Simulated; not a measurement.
**Energy ranking of Cd4SeS3 structures**

Level of theory: DFT PBE, scalar-relativistic, plane waves, PAW. All cells share a 420 eV cutoff and Γ-centred k meshes spaced at most about 0.3 Å⁻¹ (about 0.25 or finer for metals, 2π included). No spin polarisation.

The zero of energy is the elements' standard structures at the same level; no fitted shifts are applied.

All energies are static (0 K, no zero-point motion). Only the structures computed here compete, so a lower one can exist. Kohn–Sham gaps at this level usually fall short of measured ones. The zero gap of I4/mmm may come from the functional, which often closes small gaps. The reference forms of S and Se are held partly by dispersion forces, which this level lacks.

Invented guesses were relaxed alike, and ends that match in structure were merged. ΔE counts from the first row. Coordination counts S or Se atoms around Cd (for each partner element, those within 1.25 times its shortest distance or 1.15 times the sum of covalent radii, where it is the nearest in units of that sum or under 1.3). The ends were matched against large subsets of the Crystallography Open Database and the Materials Project, so a missing match doesn't prove that a structure is unreported.

```csv
#,reached from,type and space group,atoms,Å³/atom,coordination,ΔE (meV/atom),gap on mesh (eV),in databases,checks
1,a cell proposed by chemical analogy,P6_3mc (No. 186),16,26.9,Cd 4,0,0.95,no match,-
2,Se and S ordered on zinc blende sites,I-42m (No. 121),8,26.9,Cd 4,1,0.89,no match,no imaginary mode on a 2×2×2 q mesh
3,Se and S ordered on zinc blende sites,P-4m2 (No. 115),8,26.9,Cd 4,2,0.84,no match,"phonons real on a 2×2×1 q mesh, imaginary between its points (to 17i cm⁻¹, which can come from the interpolation)"
4,Se and S ordered on zinc blende sites,P-43m (No. 215),8,26.9,Cd 4,2,0.87,no match,no imaginary mode at Γ (other wave vectors untested)
5,Se and S ordered on wurtzite sites,P3m1 (No. 156),8,26.9,Cd 4,3,0.74,no match,no imaginary mode on a 2×2×1 q mesh
6,In4SbTe3 type (I4/mmm),I4/mmm (No. 139),8,21.5,Cd 6,144,0.00,no match,-
```

The first two are tied within the noise. The first: Space group P6_3mc (No. 186), hexagonal, a = 8.483 Å, c = 6.911 Å. Around Cd on a site of symmetry m lie 3 S at 2.57 Å and 1 Se at 2.66 Å; Cd on a site of symmetry 3m has 3 S at 2.58 Å and 1 Se at 2.68 Å; around Se lie 4 Cd at 2.66–2.68 Å; S has 4 Cd at 2.57–2.58 Å. Its energy over the elements is −0.650 eV/atom. Whether it is stable depends on the other phases of the system, which aren't compared here. An observed structure of this formula, if there is one, may be missing.

```
Cd Se S
1.0
     8.48345    0.00000    0.00000
    -4.24172    7.34688    0.00000
     0.00000    0.00000    6.91051
Cd Se S
8 2 6
Direct
  0.16250 0.83750 0.37124
  0.16250 0.32501 0.37124
  0.67499 0.83750 0.37124
  0.33333 0.66667 0.88860
  0.83750 0.16250 0.87124
  0.32501 0.16250 0.87124
  0.66667 0.33333 0.38860
  0.83750 0.67499 0.87124
  0.33333 0.66667 0.50066
  0.66667 0.33333 0.00066
  0.16571 0.83429 0.99900
  0.16571 0.33141 0.99900
  0.66859 0.83429 0.99900
  0.83429 0.16571 0.49900
  0.33141 0.16571 0.49900
  0.83429 0.66859 0.49900
```

The second: Space group I-42m (No. 121), tetragonal, a = 5.993 Å, c = 11.977 Å. Cd is surrounded by 3 S at 2.57–2.58 Å and 1 Se at 2.66 Å; Se is surrounded by 4 Cd at 2.66 Å; around S on a site of symmetry -4 lie 4 Cd at 2.58 Å; around S on a site of symmetry -42m lie 4 Cd at 2.57 Å. Counting S or Se atoms around Cd, the first and the second both have Cd 4. Shaken at random and relaxed again, row 2 came back. Shaken at random and relaxed again, row 3 came back. Shaken at random and relaxed again, row 4 came back. Cells without such a test can be saddle points.

Space group I-42m (No. 121). a = 5.993 Å, b = 5.993 Å, c = 11.977 Å, α = 90.00°, β = 90.00°, γ = 90.00°
| atom | site | symmetry | x | y | z |
| --- | --- | --- | --- | --- | --- |
| Cd | 8i | ..m | 0.2428 | 0.2428 | 0.3721 |
| Se | 2a | -42m | 0.0000 | 0.0000 | 0.0000 |
| S | 4d | -4.. | 0.5000 | 0.0000 | 0.2500 |
| S | 2b | -42m | 0.5000 | 0.5000 | 0.0000 |
